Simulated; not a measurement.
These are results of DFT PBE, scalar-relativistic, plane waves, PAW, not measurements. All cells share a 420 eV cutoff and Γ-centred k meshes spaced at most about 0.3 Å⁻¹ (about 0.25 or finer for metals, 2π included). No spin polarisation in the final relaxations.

These are static total energies at zero pressure.

Compare these two cells of SnGe, each relaxed at this level.

A.

```cif
data_structure
_symmetry_space_group_name_H-M 'Pmmm'
_symmetry_Int_Tables_number 47
_cell_length_a 3.3411
_cell_length_b 3.6614
_cell_length_c 3.8338
_cell_angle_alpha 90.000
_cell_angle_beta 90.000
_cell_angle_gamma 90.000
_cell_volume 46.90
loop_
_atom_site_label
_atom_site_type_symbol
_atom_site_symmetry_multiplicity
_atom_site_Wyckoff_symbol
_atom_site_fract_x
_atom_site_fract_y
_atom_site_fract_z
_atom_site_occupancy
Sn1 Sn 1 h 0.50000 0.50000 0.50000 1
Ge1 Ge 1 a 0.00000 0.00000 0.00000 1
```

B.

```cif
data_structure
_symmetry_space_group_name_H-M 'P4/mmm'
_symmetry_Int_Tables_number 123
_cell_length_a 3.4643
_cell_length_b 3.4643
_cell_length_c 3.9092
_cell_angle_alpha 90.000
_cell_angle_beta 90.000
_cell_angle_gamma 90.000
_cell_volume 46.92
loop_
_atom_site_label
_atom_site_type_symbol
_atom_site_symmetry_multiplicity
_atom_site_Wyckoff_symbol
_atom_site_fract_x
_atom_site_fract_y
_atom_site_fract_z
_atom_site_occupancy
Sn1 Sn 1 b 0.00000 0.00000 0.50000 1
Ge1 Ge 1 c 0.50000 0.50000 0.00000 1
```

Question: Which would you expect to be lower, and how large is the difference?

Answer: They are level within the accuracy (3 meV/atom apart, with A the lower in these runs). A has Sn and Ge ordered on bcc sites, space group Pmmm (No. 47), 23.4 Å³/atom and no gap on its mesh; B has the tetragonally distorted caesium chloride type, space group P4/mmm (No. 123), 23.5 Å³/atom and no gap. Even the lower one lies +0.21 eV/atom against the reference forms of the elements (uncorrected), so neither is stable at this level. In A, around Sn lie 8 Ge at 3.13 Å, 2 Sn at 3.34 Å and 4 Sn at 3.66–3.83 Å; Ge has 8 Sn at 3.13 Å, 2 Ge at 3.34 Å and 4 Ge at 3.66–3.83 Å. In B, Sn has 8 Ge at 3.13 Å, 4 Sn at 3.46 Å and 2 Sn at 3.91 Å; Ge is surrounded by 8 Sn at 3.13 Å, 4 Ge at 3.46 Å and 2 Ge at 3.91 Å. Both come from invented guesses. A third cell relaxed alike, in I-4m2, lies 46 meV/atom below the lower of the two.

For metals, differences of a few meV/atom aren't resolved. Cells relaxed within their symmetry can be saddle points.

The two cells differ mainly in how the like-atom contacts are arranged. Both keep eight Sn–Ge contacts at 3.13 Å and almost the same volume, while the orthorhombic distortion shortens some Sn–Sn and Ge–Ge distances and lengthens others. The near-degeneracy suggests a soft energy surface along this distortion, with gains and losses in the second shell largely cancelling.

The cost relative to the elements probably comes chiefly from the packing. With four valence electrons per atom, Sn and Ge favour directional sp³ bonds to four neighbours. Eight unlike contacts spread those electrons over long, weak, multicentre bonds, and the overlapping bands leave no gap. Such dense metallic arrangements are typical of group 14 under compression, but the nearly equal volumes mean that modest pressure would hardly separate A from B.

The I-4m2 cell shows that neither is the ground state at this composition, though it too remains above the elements. The positive energies of A and B therefore say little about the mixing of Sn and Ge on a diamond-type lattice.

Cost: 3 of the runs behind this (PBE cell relaxation; inputs of 2 atoms) needed 6.2 to 16 min of wall time each, on one thread of AMD EPYC (Zen 3). Launch command: `dft run input.yaml --threads 1 --pin off --max-ram 2560MiB --backend cpu --events-out ev --progress --plain --runs-dir out`. The hosts were shared with other jobs. The program was a development build.
